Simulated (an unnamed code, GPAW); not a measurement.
## A Li chain with an H atom bridging one bond: relaxation, then transmission at several levels

Wanted: T(E) of a Li chain with an H atom bridging one bond at a relaxed geometry in two programs, beside the unrelaxed structure.

Main program and level: GPAW 26.7.0 and the unnamed code; unnamed-code plane waves; relaxation of the junction with the lead ends held, in the first sound run; inputs show where later runs differ.

## (1) The structure

The cell holds 13 atoms: 12 Li and 1 H. Cell: a = 9.000 Å, b = 9.000 Å, c = 35.600 Å, α = 90.0°, β = 90.0°, γ = 90.0°. Regions: left lead, 6 atoms (6 Li); channel, 1 atom (1 H); right lead, 6 atoms (6 Li). Vacuum lies along a and b. The structure is stacked along c, and the current runs across the ab planes.

## (2) Relaxing the atoms

Transmission follows bond lengths closely, so the atoms between the held lead ends are relaxed first, from a slightly shaken start that lets symmetry break.

File input.yaml:

```yaml
crystal:
  lattice:
    - [9.0, 0.0, 0.0]
    - [0.0, 9.0, 0.0]
    - [0.0, 0.0, 35.6]
  atoms:
    - { symbol: Li, position: [0.5, 0.5, 0.0414325843] }
    - { symbol: Li, position: [0.5, 0.5, 0.1242977528] }
    - { symbol: Li, position: [0.5, 0.5, 0.2071629213] }
    - { symbol: Li, position: [0.5, 0.5, 0.2900280899] }
    - { symbol: Li, position: [0.5060891885, 0.4897388936, 0.3737006157] }
    - { symbol: Li, position: [0.5002321241, 0.5043941667, 0.4560833954] }
    - { symbol: H, position: [0.5669489241, 0.5001058125, 0.4995649752] }
    - { symbol: Li, position: [0.5019349497, 0.5014403562, 0.5439408657] }
    - { symbol: Li, position: [0.4991756539, 0.5023981356, 0.6277002663] }
    - { symbol: Li, position: [0.5, 0.5, 0.7099719101] }
    - { symbol: Li, position: [0.5, 0.5, 0.7928370787] }
    - { symbol: Li, position: [0.5, 0.5, 0.8757022472] }
    - { symbol: Li, position: [0.5, 0.5, 0.9585674157] }
kpoints:
  mp_grid: { grid: [1, 1, 2] }
hamiltonian:
  xc: pbe
scf:
  occupations: { method: fermi_dirac, width: 0.1 }
relax:
  f_tol: 0.03
  max_steps: 80
  constraints: [{ sites: [0, 1, 2, 3, 9, 10, 11, 12] }]
```

Command:

```
$ dft run input.yaml --threads 4 --pin off --max-ram 8192MiB --backend cpu --events-out ev --progress --plain --runs-dir out
```

Numbers of over 12 decimals in the logs are rounded to 6 here.

The program printed:

```text
Engine: dft, x86_64-unknown-linux-gnu
Pseudopotentials: kind: paw
Pseudopotential: Li, paw, valence charge 3, recommended cutoff 420 eV (normal), Li.paw
Pseudopotential: H, paw, valence charge 1, recommended cutoff 420 eV (normal), H.paw
Functional definition: PBE
  parameter kappa = 0.804
  parameter beta = 0.066725
  exchange = pbe_x(kappa = kappa, mu = beta*pi^2/3)
  correlation = pbe_c(beta = beta)
Crystal: 13 atoms, lattice volume = 2883.600 Å³
Basis set: ecut = 420 eV, 56259 PW (Γ), exchange–correlation on 128×128×480 points (8 copies of the dense FFT grid, shifted against one another)
Bands: 32, of which v1, the nominal top of the filled ones, is band 19 counted from 1 (18 counted from 0)
Symmetry: 1 space group operations
Space group: P1 (ITA 1), of the structure as read, at distance tolerance 1.4e-4 Å
k-points: 2
Non-local potential: Li, projectors of the file, l = 0: 3, l = 1: 2, l = 2: 1
Non-local potential: H, projectors of the file, l = 0: 2, l = 1: 1
PAW form: soft (Blöchl's): semilocal exchange-correlation on the pseudo side does not see the compensation charge
PAW one-centre angular grid: Li, 110 points (default); XC on 64 Gauss nodes
PAW one-centre angular grid: H, 110 points (default); XC on 64 Gauss nodes
Initial density: superposition of atomic densities (neutral atoms: chi_scale 0, normalization atom), corrected by the library's trained network
Initial wavefunctions: pseudopotential atomic-orbital guess
Functional: x = pbe(κ = 0.804, μ = 0.219515), c = pbe(β = 0.066725)
SCF iter   1: F=—  HF=-2460.638470 eV  |F-HF|=—  |Δ(HF+E_count)|=         —  Δρ=1.22e-3  dr2=3.75e-1  ethr=1.77e-3  ⟨swp⟩=17.5  Hψ=542  notcnv=0
preconditioner: auto → LDOS  [metal: Δε(μ)=0.260 eV  Ē_g=2.154 eV  σ=0.100 eV  W_gap=0.44  n_scr=102 (ndim 8)  ℏωp=2.5 eV  f_vac=0.568  D(μ)=8.18/eV (n_scr^D=12)  β→1.0]
SCF iter   2: F=—  HF=-2460.609510 eV  |F-HF|=—  |Δ(HF+E_count)|=   2.90e-2  Δρ=7.04e-4  dr2=1.92e-1  ethr=1.01e-3  ⟨swp⟩=2.0  Hψ=100  notcnv=0
SCF iter   3: F=—  HF=-2460.605251 eV  |F-HF|=—  |Δ(HF+E_count)|=   4.26e-3  Δρ=2.19e-4  dr2=7.63e-3  ethr=5.20e-4  ⟨swp⟩=2.0  Hψ=76  notcnv=0
SCF iter   4: F=—  HF=-2460.607095 eV  |F-HF|=—  |Δ(HF+E_count)|=   1.84e-3  Δρ=9.61e-5  dr2=2.29e-3  ethr=2.06e-5  ⟨swp⟩=2.0  Hψ=78  notcnv=0
SCF iter   5: F=—  HF=-2460.607242 eV  |F-HF|=—  |Δ(HF+E_count)|=   1.47e-4  Δρ=4.13e-5  dr2=2.00e-4  ethr=6.19e-6  ⟨swp⟩=1.0  Hψ=64  notcnv=0
SCF iter   6: F=—  HF=-2460.607362 eV  |F-HF|=—  |Δ(HF+E_count)|=   1.21e-4  Δρ=1.63e-5  dr2=2.44e-5  ethr=5.41e-7  ⟨swp⟩=2.0  Hψ=80  notcnv=0
SCF iter   7: F=-2460.607372 eV  HF=-2460.607372 eV  |F-HF|=2.32e-7  |Δ(HF+E_count)|=   9.46e-6  Δρ=3.70e-6  dr2=1.49e-6  ethr=6.08e-8  ⟨swp⟩=5.0  Hψ=152  notcnv=0
SCF 1 converged in 7 iterations: F = -2460.607372 eV  dr2 = 1.49e-6
  greatest PAW one-centre occupation: 1.000 electrons in one spin orbital (limit 2), on the Li atom at site 5 (counted from 0), in its partial waves of l = 0
relax step   1: F+E_penalty+E_count = -2460.60737191 eV  Δ(F+E_penalty+E_count) = +0.000e0 eV  max|allowed force component| = 1.929e-1 eV/Å  Δτ_max = 0.0000 Å  (7 SCF iters, dr2 threshold 2.25e-5 eV, accepted)
Initial density: handed on by an earlier stage of this run
Initial wavefunctions: those handed on with the density
iter 1 solved again at ethr=5.22e-5 eV; its pass at ethr=3.10e-3 eV (dr2=1.93e-2 eV) is discarded
SCF iter   1: F=—  HF=-2460.635551 eV  |F-HF|=—  |Δ(HF+E_count)|=         —  Δρ=4.29e-4  dr2=1.16e-2  ethr=5.22e-5  ⟨swp⟩=1.0  Hψ=233  notcnv=0
preconditioner: auto → LDOS  [metal: Δε(μ)=0.257 eV  Ē_g=2.182 eV  σ=0.100 eV  W_gap=0.44  n_scr=102 (ndim 8)  ℏωp=2.5 eV  f_vac=0.561  D(μ)=8.30/eV (n_scr^D=20)  β→1.0]
SCF iter   2: F=—  HF=-2460.638213 eV  |F-HF|=—  |Δ(HF+E_count)|=   2.66e-3  Δρ=1.50e-4  dr2=2.61e-3  ethr=3.14e-5  ⟨swp⟩=2.0  Hψ=77  notcnv=0
SCF iter   3: F=—  HF=-2460.638759 eV  |F-HF|=—  |Δ(HF+E_count)|=   5.47e-4  Δρ=5.87e-5  dr2=6.23e-4  ethr=7.06e-6  ⟨swp⟩=2.0  Hψ=78  notcnv=0
SCF iter   4: F=—  HF=-2460.638898 eV  |F-HF|=—  |Δ(HF+E_count)|=   1.39e-4  Δρ=2.82e-5  dr2=5.80e-5  ethr=1.68e-6  ⟨swp⟩=2.0  Hψ=66  notcnv=0
SCF iter   5: F=—  HF=-2460.638935 eV  |F-HF|=—  |Δ(HF+E_count)|=   3.66e-5  Δρ=1.15e-5  dr2=1.01e-5  ethr=1.57e-7  ⟨swp⟩=2.0  Hψ=84  notcnv=0
SCF iter   6: F=-2460.638942 eV  HF=-2460.638942 eV  |F-HF|=6.19e-8  |Δ(HF+E_count)|=   7.03e-6  Δρ=3.90e-6  dr2=1.47e-6  ethr=6.29e-9  ⟨swp⟩=5.0  Hψ=161  notcnv=0
SCF 2 converged in 6 iterations: F = -2460.638942 eV  dr2 = 1.47e-6
  greatest PAW one-centre occupation: 1.000 electrons in one spin orbital (limit 2), on the Li atom at site 7 (counted from 0), in its partial waves of l = 0
relax step   2: F+E_penalty+E_count = -2460.63894195 eV  Δ(F+E_penalty+E_count) = -3.157e-2 eV  max|allowed force component| = 1.188e-1 eV/Å  Δτ_max = 0.1228 Å  (6 SCF iters, dr2 threshold 2.33e-6 eV, accepted)
SCF iter   1: F=—  HF=-2460.661182 eV  |F-HF|=—  |Δ(HF+E_count)|=         —  Δρ=5.89e-4  dr2=5.67e-2  ethr=1.12e-3  ⟨swp⟩=8.5  Hψ=227  notcnv=0
preconditioner: auto → LDOS  [metal: Δε(μ)=0.259 eV  Ē_g=2.188 eV  σ=0.100 eV  W_gap=0.44  n_scr=102 (ndim 8)  ℏωp=2.5 eV  f_vac=0.561  D(μ)=8.22/eV (n_scr^D=12)  β→1.0]
SCF iter   2: F=—  HF=-2460.672852 eV  |F-HF|=—  |Δ(HF+E_count)|=   1.17e-2  Δρ=2.70e-4  dr2=1.80e-2  ethr=1.53e-4  ⟨swp⟩=2.0  Hψ=118  notcnv=0
SCF iter   3: F=—  HF=-2460.673289 eV  |F-HF|=—  |Δ(HF+E_count)|=   4.37e-4  Δρ=1.01e-4  dr2=1.78e-3  ethr=4.86e-5  ⟨swp⟩=1.0  Hψ=64  notcnv=0
SCF iter   4: F=—  HF=-2460.673705 eV  |F-HF|=—  |Δ(HF+E_count)|=   4.16e-4  Δρ=4.38e-5  dr2=2.27e-4  ethr=4.82e-6  ⟨swp⟩=2.0  Hψ=70  notcnv=0
SCF iter   5: F=—  HF=-2460.673890 eV  |F-HF|=—  |Δ(HF+E_count)|=   1.85e-4  Δρ=1.85e-5  dr2=2.92e-5  ethr=6.15e-7  ⟨swp⟩=2.0  Hψ=84  notcnv=0
SCF iter   6: F=—  HF=-2460.673990 eV  |F-HF|=—  |Δ(HF+E_count)|=   1.00e-4  Δρ=7.57e-6  dr2=1.17e-5  ethr=7.88e-8  ⟨swp⟩=2.0  Hψ=78  notcnv=0
SCF iter   7: F=—  HF=-2460.673993 eV  |F-HF|=—  |Δ(HF+E_count)|=   2.74e-6  Δρ=3.61e-6  dr2=9.57e-7  ethr=3.15e-8  ⟨swp⟩=1.5  Hψ=65  notcnv=0
SCF iter   8: F=—  HF=-2460.673993 eV  |F-HF|=—  |Δ(HF+E_count)|=   5.57e-7  Δρ=1.19e-6  dr2=2.12e-7  ethr=2.59e-9  ⟨swp⟩=2.5  Hψ=85  notcnv=0
SCF iter   9: F=-2460.673993 eV  HF=-2460.673993 eV  |F-HF|=3.26e-8  |Δ(HF+E_count)|=   6.19e-8  Δρ=4.77e-7  dr2=5.42e-8  ethr=2.70e-10  ⟨swp⟩=5.0  Hψ=153  notcnv=0
SCF 3 converged in 9 iterations: F = -2460.673993 eV  dr2 = 5.42e-8
relax step   3: F+E_penalty+E_count = -2460.67399336 eV  Δ(F+E_penalty+E_count) = -3.505e-2 eV  max|allowed force component| = 5.607e-2 eV/Å  Δτ_max = 0.1953 Å  (9 SCF iters, accepted)
[... from here on, the SCF cycles and remarks between the steps are left out ...]
relax step   4: F+E_penalty+E_count = -2460.70378233 eV  Δ(F+E_penalty+E_count) = -2.979e-2 eV  max|allowed force component| = 6.859e-2 eV/Å  Δτ_max = 0.1951 Å  (9 SCF iters, accepted)
relax step   5: F+E_penalty+E_count = -2460.73285157 eV  Δ(F+E_penalty+E_count) = -2.907e-2 eV  max|allowed force component| = 6.456e-2 eV/Å  Δτ_max = 0.1983 Å  (8 SCF iters, dr2 threshold 1.05e-6 eV, accepted)
relax step   6: F+E_penalty+E_count = -2460.75836979 eV  Δ(F+E_penalty+E_count) = -2.552e-2 eV  max|allowed force component| = 4.981e-2 eV/Å  Δτ_max = 0.1956 Å  (7 SCF iters, dr2 threshold 3.69e-6 eV, accepted)
relax step   7: F+E_penalty+E_count = -2460.77627937 eV  Δ(F+E_penalty+E_count) = -1.791e-2 eV  max|allowed force component| = 2.602e-2 eV/Å  Δτ_max = 0.1956 Å  (7 SCF iters, dr2 threshold 1.48e-6 eV, accepted)
relax step   8: F+E_penalty+E_count = -2460.77628031 eV  Δ(F+E_penalty+E_count) = -9.431e-7 eV  max|allowed force component| = 2.604e-2 eV/Å  Δτ_max = 0.0000 Å  (3 SCF iters, accepted)
relax step   9: F+E_penalty+E_count = -2460.78504231 eV  Δ(F+E_penalty+E_count) = -8.762e-3 eV  max|allowed force component| = 1.522e-2 eV/Å  Δτ_max = 0.1925 Å  (9 SCF iters, accepted)
relax step  10: F+E_penalty+E_count = -2460.78992233 eV  Δ(F+E_penalty+E_count) = -4.880e-3 eV  max|allowed force component| = 1.845e-2 eV/Å  Δτ_max = 0.1624 Å  (9 SCF iters, accepted)
SCF iter   1: F=—  HF=-2460.816519 eV  |F-HF|=—  |Δ(HF+E_count)|=         —  Δρ=1.82e-3  dr2=1.22e-1  ethr=2.19e-3  ⟨swp⟩=3.0  Hψ=173  notcnv=0
preconditioner: auto → LDOS  [metal: Δε(μ)=0.279 eV  Ē_g=2.206 eV  σ=0.100 eV  W_gap=0.46  n_scr=102 (ndim 8)  ℏωp=2.5 eV  f_vac=0.549  D(μ)=8.00/eV (n_scr^D=12)  β→1.0]
SCF iter   2: F=—  HF=-2460.798332 eV  |F-HF|=—  |Δ(HF+E_count)|=   1.82e-2  Δρ=4.66e-4  dr2=3.12e-2  ethr=3.29e-4  ⟨swp⟩=2.0  Hψ=118  notcnv=0
SCF iter   3: F=—  HF=-2460.794488 eV  |F-HF|=—  |Δ(HF+E_count)|=   3.84e-3  Δρ=7.33e-5  dr2=2.19e-3  ethr=8.44e-5  ⟨swp⟩=2.0  Hψ=66  notcnv=0
SCF iter   4: F=—  HF=-2460.794549 eV  |F-HF|=—  |Δ(HF+E_count)|=   6.19e-5  Δρ=3.58e-5  dr2=2.89e-4  ethr=5.91e-6  ⟨swp⟩=1.0  Hψ=64  notcnv=0
SCF iter   5: F=—  HF=-2460.794588 eV  |F-HF|=—  |Δ(HF+E_count)|=   3.88e-5  Δρ=1.14e-5  dr2=2.33e-5  ethr=7.81e-7  ⟨swp⟩=2.0  Hψ=69  notcnv=0
SCF iter   6: F=—  HF=-2460.794576 eV  |F-HF|=—  |Δ(HF+E_count)|=   1.21e-5  Δρ=7.12e-6  dr2=4.53e-6  ethr=6.29e-8  ⟨swp⟩=2.0  Hψ=84  notcnv=0
SCF iter   7: F=—  HF=-2460.794579 eV  |F-HF|=—  |Δ(HF+E_count)|=   2.42e-6  Δρ=3.17e-6  dr2=2.73e-6  ethr=1.22e-8  ⟨swp⟩=2.0  Hψ=74  notcnv=0
SCF iter   8: F=-2460.794579 eV  HF=-2460.794579 eV  |F-HF|=2.77e-9  |Δ(HF+E_count)|=   2.63e-8  Δρ=7.64e-7  dr2=7.93e-8  ethr=2.70e-10  ⟨swp⟩=4.5  Hψ=204  notcnv=0
SCF 11 converged in 8 iterations: F = -2460.794579 eV  dr2 = 7.93e-8
relax step  11: F+E_penalty+E_count = -2460.79457865 eV  Δ(F+E_penalty+E_count) = -4.656e-3 eV  max|allowed force component| = 2.295e-2 eV/Å  Δτ_max = 0.1914 Å  (8 SCF iters, accepted)
SCF converged after 8 iterations
Free energy (F): -2460.794579 eV
Harris-Foulkes:  -2460.794579 eV  (|F-HF|=2.77e-9)
Internal energy: -2460.531293 eV  (E = F + TS)
E sigma→0 (E₀):  -2460.662936 eV
Entropy (-TS):   -0.263286 eV (-20.253 meV/atom)
Fermi energy:    -2.750843 eV
--- Per-component energies (eV) ---
  E_band       = -1263.739964
  E_kinetic    = 251.541985
  E_local      = -2758.304086  (includes V_loc(G=0)·N_el)
  E_nonlocal   = -397.991688
  E_hartree    = 969.289699
  E_xc         = -114.335673
  E_vxc        = -146.555663  (∫ρ·V_xc dr)
  E_paw        = -251.998455  (= ΣΔE_a)
  E_vpaw       = -151.008454  (= ΣTr[D̂ρ^β])
  E_aug_tail   = -0.001000  (compensation charges beyond the density's cutoff)
  E_ewald      = -158.732076
  E_smearing   = -0.263286  (= −TS)
  E_closure    = 0.000000  (closes the sum)
  Σ components = -2460.794579   (vs F -2460.794579, Δ=0.00e0)
--- Forces (eV/Å), atoms counted from 1 ---
  atom   1  Li    -0.00006470    -0.00009390     0.00739242
  atom   2  Li     0.00108579     0.00406420    -0.00945613
  atom   3  Li    -0.00728606    -0.02292150     0.02085800
  atom   4  Li     0.01334160     0.02469786     0.17725975
  atom   5  Li     0.00291443     0.00191086    -0.00565702
  atom   6  Li    -0.01042575     0.00529524     0.02295282
  atom   7  H     -0.00677629    -0.01110868    -0.01008748
  atom   8  Li    -0.00745814    -0.00326169    -0.01578162
  atom   9  Li     0.00611354     0.00072375     0.00534715
  atom  10  Li     0.02644891    -0.00174967    -0.17449947
  atom  11  Li    -0.02162296     0.00300823    -0.02057482
  atom  12  Li     0.00372819    -0.00056586     0.00966802
  atom  13  Li    -0.00009763    -0.00004032    -0.00742837
  max |Σ_I F_I| component: 9.91e-5 eV/Å
--- Relaxed structure (11 steps of the walk, 11 accepted, 0 SCFs on fresh bases) ---
  F+E_penalty+E_count = -2460.79457865 eV   max|allowed force component| = 2.295e-2 eV/Å
  atoms:
    - { symbol: Li, position: [0.5, 0.5, 0.041433] }
    - { symbol: Li, position: [0.5, 0.5, 0.124298] }
    - { symbol: Li, position: [0.5, 0.5, 0.207163] }
    - { symbol: Li, position: [0.5, 0.5, 0.2900280899] }
    - { symbol: Li, position: [0.456960, 0.345210, 0.368341] }
    - { symbol: Li, position: [0.516505, 0.477050, 0.451379] }
    - { symbol: H, position: [0.525383, 0.506531, 0.498561] }
    - { symbol: Li, position: [0.496886, 0.510718, 0.545733] }
    - { symbol: Li, position: [0.355541, 0.521837, 0.629378] }
    - { symbol: Li, position: [0.5, 0.5, 0.709972] }
    - { symbol: Li, position: [0.5, 0.5, 0.7928370787] }
    - { symbol: Li, position: [0.5, 0.5, 0.875702] }
    - { symbol: Li, position: [0.5, 0.5, 0.958567] }
```

It took 48 s on 4 threads of Intel Xeon Platinum 8259CL at 2.50GHz (Skylake/Cascade Lake), shared host; peak memory 1.8 GiB.

Relaxation path:

```
step  energy less that of the first step (eV)  largest force component (eV/Å)
   1                                   0.0000                          0.1929
   2                                  -0.0316                          0.1188
   3                                  -0.0666                          0.0561
   4                                  -0.0964                          0.0686
   5                                  -0.1255                          0.0646
   6                                  -0.1510                          0.0498
   7                                  -0.1689                          0.0260
   8                                  -0.1689                          0.0260
   9                                  -0.1777                          0.0152
  10                                  -0.1825                          0.0185
  11                                  -0.1872                          0.0230
```

The atoms that moved most (Å):

| atom | dx | dy | dz | length |
| --- | --- | --- | --- | --- |
| Li5 | -0.442 | -1.301 | -0.191 | 1.387 |
| Li9 | -1.293 | 0.175 | 0.060 | 1.306 |
| H7 | -0.374 | 0.058 | -0.036 | 0.380 |
| Li6 | 0.146 | -0.246 | -0.167 | 0.332 |
| Li8 | -0.045 | 0.084 | 0.064 | 0.114 |

Numbers from this step:

```
free energy         : -2460.7946 eV
smearing term TS    : 0.2633 eV
symmetry operations : 1
```

The relaxation lowered the energy of the cell by 0.187 eV.

[end of part 1 of 4]

[Logs are printed without paths, hosts, clocks, repeated set-up lines and the standing remarks that a program may print on its own settings, such as how far it seeks lower states.]

[Hosts, paths, dates, database ids (printed as entryN), source tags and the programs' standing remarks are cut or masked in the printed files.]
